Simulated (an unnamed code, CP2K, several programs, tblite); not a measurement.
Energy against volume for an ordered 6-atom cell of BaZn2Se3 on the rocksalt lattice (P-3m1), at fixed shape and fractional coordinates, computed by several methods (PBE and r2SCAN, where shown, with plane waves in the unnamed code); the cell shown is that of r2SCAN. With free coordinates or axes held, a curve is too stiff, and on another method's shape its minimum isn't the method's own volume. It is trigonal, P-3m1 (No. 164); conventional cell a = 4.051 Å, c = 10.052 Å, 23.81 Å³ an atom. Ba is surrounded by 6 Se at 3.19 Å; Zn is surrounded by 6 Se at 2.70–2.78 Å; Se is surrounded by 3 Zn at 2.70 Å and 3 Ba at 3.19 Å; Se is surrounded by 6 Zn at 2.78 Å. Values at 0 K without nuclear motion; spin polarisation is off, and the phase may be a hypothetical one. Energies count from each curve's lowest point; fits are third-order Birch-Murnaghan.

```
Ba Zn Se
1.0
     4.05125    0.00000    0.00000
    -2.02562    3.50848    0.00000
     0.00000    0.00000   10.05156
Ba Zn Se
1 2 3
Cartesian
  0.0000 0.0000 0.0000
  2.0256 1.1695 6.5240
  0.0000 2.3390 3.5276
  0.0000 2.3390 7.8823
  0.0000 0.0000 5.0258
  2.0256 1.1695 2.1692
```

PBE, on the shape of its own relaxed cell:
```tsv
V (Å³/atom)	E (meV/atom)
22.901	16.23
23.631	3.81
24.362	0.00
25.093	3.48
25.824	13.12
```
V₀ = 24.36 Å³ an atom and B₀ = 53 GPa.

Question: PBE/DZVP (CP2K), on the shape of the cell shown, gives

| V (Å³/atom) | E (meV/atom) |
| --- | --- |
| 20.954 | 128.46 |
| 22.383 | 43.30 |
| 23.812 | 4.03 |
| 25.240 | 0.00 |
| 26.669 | 20.43 |

What equilibrium volume and bulk modulus follow?

Answer: V₀ = 24.74 Å³ an atom and B₀ = 54 GPa.

GFN2-xTB (tblite), on the shape of the cell shown, as a cluster of 54 atoms at the zone centre:
```tsv
V (Å³/atom)	E (meV/atom)
20.954	0.00
22.383	11.85
23.812	25.83
25.240	42.60
26.669	67.25
```
The lowest point is an end point, so the minimum isn't bracketed.

r2SCAN, on the shape of its own relaxed cell:
```tsv
V (Å³/atom)	E (meV/atom)
22.383	18.07
23.097	4.28
23.812	0.00
24.526	3.81
25.240	14.47
```
V₀ = 23.81 Å³ an atom and B₀ = 60 GPa.

PBE/SZV (CP2K), on the shape of the cell shown:
```csv
V (Å³/atom),E (meV/atom)
20.954,361.46
22.383,192.13
23.812,85.31
25.240,25.48
26.669,0.00
```
The lowest point is an end point, so the minimum isn't bracketed.

Wall-clock times, where recorded: PBE single point in the unnamed code (5 runs, 6 atoms), 3 to 3.7 s each on 2 threads; r2SCAN single point in the unnamed code (5 runs, 6 atoms), 7 to 7.8 s each on 2 threads. They ran on Arm Neoverse V2. The times give a sense of scale, and aren't a controlled comparison. The hosts were shared, so the times are rough. The unnamed code was a development build.
